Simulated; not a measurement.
**LiGaO2: the cell at several levels of theory**

An exercise on one series of results from a longer session: the logs are not shown, and one member is left open.

The runs shown are made with an electronic-structure code. PAW datasets, plane waves, zero pressure. Spin-unpolarised throughout. Whether this structure exists isn't addressed.

### The structure to begin with

This is the cell as the run starts from it, not yet at rest; its lengths are not the crystal's.

It is trigonal, R-3m (No. 166); a = 2.612 Å, c = 12.795 Å in the conventional setting, 6.30 Å³ an atom. Li has 6 O at 1.85 Å; Ga has 6 O at 1.85 Å; O has 3 Li at 1.85 Å and 3 Ga at 1.85 Å.

The structure in full:

```cif
data_structure
_symmetry_space_group_name_H-M 'R-3m:H'
_symmetry_Int_Tables_number 166
_cell_length_a 2.6117
_cell_length_b 2.6117
_cell_length_c 12.7948
_cell_angle_alpha 90.000
_cell_angle_beta 90.000
_cell_angle_gamma 120.000
_cell_volume 75.58
loop_
_atom_site_label
_atom_site_type_symbol
_atom_site_symmetry_multiplicity
_atom_site_Wyckoff_symbol
_atom_site_fract_x
_atom_site_fract_y
_atom_site_fract_z
_atom_site_occupancy
Li1 Li 3 a 0.00000 0.00000 0.00000 1
Ga1 Ga 3 b 0.66667 0.33333 0.83333 1
O1 O 6 c 0.33333 0.66667 0.91667 1
```

The first run:

input.yaml reads:

```yaml
crystal:
  lattice:
    - [1.3058611154, 0.7539392665, 4.2649245436]
    - [-1.3058611154, 0.7539392665, 4.2649245436]
    - [0.0, -1.507878533, 4.2649245436]
  atoms:
    - { symbol: Li, position: [1.0, 0.0, 0.0] }
    - { symbol: Ga, position: [0.5, 0.5, 0.5] }
    - { symbol: O, position: [0.25, 0.25, 0.25] }
    - { symbol: O, position: [0.75, 0.75, 0.75] }
kpoints:
  mp_grid: { grid: [10, 10, 10] }
hamiltonian:
  xc: pbe
scf:
  occupations: { method: fermi_dirac, width: 0.02 }
relax:
  f_tol: 0.005
  cell: {}
output:
  write_density: true
  write_potential: true
  elf: true
  volumetric_format: npy
```

Launch:

```sh
$ dft run input.yaml --threads 2 --pin off --max-ram 2211MiB --backend cpu --events-out ev --progress --plain --runs-dir out
```

Among the steps run: Relaxation with PBE; Relaxing with r2SCAN; Relaxation with PBEsol; Relaxation with LDA.

One of the session's tables, all rows but one given; the rest of the session is left out.

| level | a (Å) | c (Å) | volume (Å³/atom) |
| --- | --- | --- | --- |
| PBE | 2.947 | 14.623 | 9.162 |
| r2SCAN | ? | ? | ? |
| PBEsol | 2.913 | 14.434 | 8.837 |
| LDA | 2.880 | 14.175 | 8.487 |

Q: Estimate the row for r2SCAN from the others.

**Answer.** a (Å): 2.908; c (Å): 14.407; volume (Å³/atom): 8.791. In the column «a (Å)» it lies between LDA (2.880) and PBEsol (2.913).

From the start to the first minimum the volume moved by +45.5 %. LDA gives the smallest cell and PBE the largest; they differ by 8.0 % in volume, a mean of 2.6 % in length.

Wall time of the runs with 4 atoms in the input: LDA relaxation, 28 s; PBEsol relaxation, 34 s; r2SCAN relaxation, 48 s; PBE relaxation, 59 s. They ran on 2 threads of Arm Neoverse N1. This isn't a like-for-like benchmark. The hosts were shared with other jobs. The program was a development build.
